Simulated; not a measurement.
Structure search for In₃F

All numbers below come from DFT PBE, scalar-relativistic, plane waves, PAW. All cells share a 420 eV cutoff and Γ-centred k meshes spaced at most about 0.3 Å⁻¹ (about 0.25 or finer for metals, 2π included). No spin polarisation.

Energies over the elements count from the elements' standard structures at the same level (F₂ as a molecule), with no fitted energy shifts.

All energies are static (0 K, no zero-point motion). Only the structures computed here compete, so a lower one can exist.

Invented guesses were relaxed alike, and ends that match in structure were merged. ΔE counts from the first row. Coordination counts In atoms around F (those within 1.25 times the shortest such distance or 1.15 times the sum of covalent radii; a plus sign parts nearer from farther groups; the shortest distance is added where it is long for a bond). The ends were matched against large subsets of the Crystallography Open Database and the Materials Project, so a missing match doesn't prove that a structure is unreported.

```tsv
#	reached from	type and space group	atoms	Å³/atom	coordination	ΔE (meV/atom)	gap on mesh (eV)	in databases
1	random cell	Im-3m (No. 229)	4	24.4	F 6 from 2.9 Å	0	0.00	no match
2	ScF3 type (R-3c)	R-3c (No. 167)	8	23.9	F 6 from 2.7 Å	11	0.00	no match
3	TiAl3 (D0_22) type (I4/mmm)	I4/mmm (No. 139)	4	22.5	F 8+6 from 3.1 Å	72	0.00	no match
4	Cu3Au (L1_2) type (Pm-3m)	Pm-3m (No. 221)	4	23.5	F 12 from 3.2 Å	116	0.00	no match
```

The lowest: Space group Im-3m (No. 229), cubic, a = 5.802 Å. In is surrounded by 2 F at 2.90 Å and 4 In at 2.90 Å; around F lie 6 In at 2.90 Å (long contacts). Its energy over the elements is −0.66 eV/atom. Whether it is stable depends on the other phases of the system, which aren't compared here. An observed structure of this formula, if there is one, may be missing.

```cif
data_structure
_symmetry_space_group_name_H-M 'Im-3m'
_symmetry_Int_Tables_number 229
_cell_length_a 5.8019
_cell_length_b 5.8019
_cell_length_c 5.8019
_cell_angle_alpha 90.000
_cell_angle_beta 90.000
_cell_angle_gamma 90.000
_cell_volume 195.31
loop_
_atom_site_label
_atom_site_type_symbol
_atom_site_symmetry_multiplicity
_atom_site_Wyckoff_symbol
_atom_site_fract_x
_atom_site_fract_y
_atom_site_fract_z
_atom_site_occupancy
In1 In 6 b 0.50000 0.00000 0.00000 1
F1 F 2 a 0.00000 0.00000 0.00000 1
```

The second: Space group R-3c (No. 167), trigonal, a = 6.736 Å, c = 14.626 Å. In has 2 F at 2.68 Å, 2 In at 3.17 Å and 6 In at 3.41–3.43 Å; F is surrounded by 6 In at 2.68 Å. Counting In atoms around F, the first has F 6 from 2.9 Å and the second has F 6 from 2.7 Å. Cells relaxed within their symmetry can be saddle points.

```
In F
1.0
     3.36791    1.94447    4.87548
    -3.36791    1.94447    4.87548
     0.00000   -3.88893    4.87548
In F
6 2
Direct
  0.54385 0.25000 0.95615
  0.25000 0.95615 0.54385
  0.95615 0.54385 0.25000
  0.45615 0.75000 0.04385
  0.75000 0.04385 0.45615
  0.04385 0.45615 0.75000
  0.50000 0.50000 0.50000
  0.00000 0.00000 0.00000
```

Some structure types and database cells were kept out of the candidates from the start, so a known form may be missing.
